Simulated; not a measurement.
Method: DFT PBE, scalar-relativistic, plane waves, PAW. All cells share a 420 eV cutoff and Γ-centred k meshes spaced at most about 0.3 Å⁻¹ (about 0.25 or finer for metals, 2π included). No spin polarisation in the final relaxations.

Temperature and zero-point effects are left out. All come from trial cells, and lower structures may exist.

Task: These unrelaxed guesses for Cu2Mo are each relaxed within their symmetry. Order them by the energy at which they end, lowest first.
A.

```
Cu Mo
1.0
     0.00000    2.81340    2.81340
     2.81340    0.00000    2.81340
     2.81340    2.81340    0.00000
Cu Mo
2 1
Direct
  0.25000 0.25000 0.25000
  0.00000 0.00000 0.00000
  0.75000 0.75000 0.75000
```

B.

```
Cu Mo
1.0
    -2.76192    2.76192    2.44148
     2.76192   -2.76192    2.44148
     2.76192    2.76192   -2.44148
Cu Mo
4 2
Direct
  0.15927 0.65927 0.81855
  0.65927 0.84073 0.50000
  0.34073 0.15927 0.50000
  0.84073 0.34073 0.18145
  0.25000 0.25000 0.00000
  0.75000 0.75000 0.00000
```

C.

```
Cu Mo
1.0
     4.11870    0.00000    0.00000
     0.00000    4.11870    0.00000
     0.00000    0.00000    2.54736
Cu Mo
2 1
Direct
  0.00000 0.50000 0.00000
  0.50000 0.00000 0.00000
  0.50000 0.50000 0.00000
```

Result: B (ends in I4/mcm, 0 meV/atom), A (ends in F-43m, 56 meV/atom), C (ends in P4/mmm, 0.56 eV/atom). Even the lowest end lies +0.68 eV/atom against the elements.

Cells relaxed within their symmetry can be saddle points. Some structure types and database cells were kept out of the candidates from the start, so a known form may be missing.

Time and hardware: 3 of the runs behind this (PBE cell relaxation; inputs of 3 to 6 atoms) took 69 s to 2.8 min of wall time each, on one thread of AMD EPYC 7R43 (Zen 3). Launch command: `dft run input.yaml --threads 1 --pin off --max-ram 2560MiB --backend cpu --events-out ev --progress --plain --runs-dir out`. The hosts were shared, and the program was a development build.
